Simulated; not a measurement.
The calculation used DFT PBE, scalar-relativistic, plane waves, PAW. Settings: cutoff 420 eV, Γ-centred meshes spaced at most about 0.3 Å⁻¹, and about 0.25 Å⁻¹ or finer for metals (2π included), Gaussian smearing. No spin polarisation.

Each guess is relaxed in cell and atoms at zero pressure, on a coarse mesh first where it starts far from rest and then on a converged one. The steps can't lower the symmetry of the start, but it can rise. Energies are static (0 K, no zero-point motion).

Two unrelaxed guesses for Zn2GeN3:

A.

```
CELL_PARAMETERS angstrom
2.48667 1.43568 3.50438
-2.48667 1.43568 3.50438
0.00000 -2.87135 3.50438
ATOMIC_POSITIONS crystal
Zn 0.87122 0.87122 0.87122
Zn 0.12878 0.12878 0.12878
Ge 0.50000 0.50000 0.50000
N 0.50000 0.00000 0.50000
N 0.50000 0.50000 0.00000
N 0.00000 0.50000 0.50000
```

B.

```
CELL_PARAMETERS angstrom
5.44787 0.00000 0.00000
-2.72393 4.71799 0.00000
0.00000 0.00000 2.92173
ATOMIC_POSITIONS crystal
Zn 0.33333 0.66667 0.00000
Zn 0.66667 0.33333 0.00000
Ge 0.00000 0.00000 0.00000
N 0.50000 0.00000 0.50000
N 0.50000 0.50000 0.50000
N 0.00000 0.50000 0.50000
```

Question: Where do they end, and which end is lower?

Answer: A ends lower, by 0.33 eV/atom. A: R-3m at 12.5 Å³/atom → R-3m at 11.2 Å³/atom; B: P6/mmm at 12.5 Å³/atom → P6/mmm at 11.9 Å³/atom. The shortest distance is 2.04 Å (Ge–N) in the end of A and 2.11 Å (Zn–N) in the end of B. End of A. Conventional cell: a = 5.453 Å, c = 7.822 Å. Zn has 3 N at 2.09 Å; Ge is surrounded by 6 N at 2.04 Å; N is surrounded by 2 Ge at 2.04 Å and 2 Zn at 2.09 Å. End of B. Conventional cell: a = 5.323 Å, c = 2.899 Å. Around Zn lie 6 N at 2.11 Å, 2 Zn at 2.90 Å, 3 Zn at 3.07 Å and 3 Ge at 3.07 Å; Ge is surrounded by 2 Ge at 2.90 Å, 12 N at 3.03 Å and 6 Zn at 3.07 Å; N has 4 Zn at 2.11 Å, 4 N at 2.66 Å, 2 N at 2.90 Å and 4 Ge at 3.03 Å.

Ends held by symmetry can be saddle points. Neither end is the lowest form computed: that has space group Amm2 (No. 38) and lies 0.73 eV/atom below the better end. Even the lowest of the cells shown lies +1.00 eV/atom against the elements. In R-3m, P6/mmm an odd number of electrons in the primitive cell allows no gap without spin; a larger cell or a magnetic state could open one. Some candidate types were left out of the draw beforehand, so a known form may be missing.
